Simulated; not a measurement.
Relaxing aluminium (simple cubic)

Method: DFT, BLYP, plane waves (420 eV) with PAW, scalar-relativistic. The PAW files were generated under PBE, with cores re-solved for the functional.

k-point mesh 12×12×12, Fermi-Dirac smearing 0.1 eV, no spin polarisation. Cell and atoms relax.

Starting structure:

```
Al
1.0
     2.61737    0.00000    0.00000
     0.00000    2.61737    0.00000
     0.00000    0.00000    2.61737
Al
1
Direct
  0.00000 0.00000 0.00000
```

Question: The pressure at the start is 12.0 GPa. By how much does the volume change?

Answer: From 17.93 to 21.67 Å³ per atom, 20.9 %. The final cell has a = 2.788 Å.

Question: How much energy does the relaxation gain?

Answer: 117.8 meV per atom.

Path of the relaxation (the plane waves are chosen anew near the end, which can shift the energy a little):

```json
{"step": "0", "E − E(final) (meV/atom)": "117.80", "V (Å³/atom)": "17.931", "P (GPa)": "12.01", "max force (eV/Å)": "0.000"}
{"step": "1", "E − E(final) (meV/atom)": "11.22", "V (Å³/atom)": "20.464", "P (GPa)": "2.58", "max force (eV/Å)": "0.000"}
{"step": "2", "E − E(final) (meV/atom)": "3.39", "V (Å³/atom)": "21.285", "P (GPa)": "0.62", "max force (eV/Å)": "0.000"}
{"step": "3", "E − E(final) (meV/atom)": "2.89", "V (Å³/atom)": "21.601", "P (GPa)": "-0.03", "max force (eV/Å)": "0.000"}
{"step": "4", "E − E(final) (meV/atom)": "0.03", "V (Å³/atom)": "21.601", "P (GPa)": "0.14", "max force (eV/Å)": "0.000"}
{"step": "5", "E − E(final) (meV/atom)": "0.02", "V (Å³/atom)": "21.672", "P (GPa)": "0.01", "max force (eV/Å)": "0.000"}
{"step": "6", "E − E(final) (meV/atom)": "0.00", "V (Å³/atom)": "21.672", "P (GPa)": "0.01", "max force (eV/Å)": "0.000"}
```

Run time: the BLYP relaxation behind this took 3.1 s (wall time) on 2 threads of Arm Neoverse V1. The host was shared, and the program was a development build.
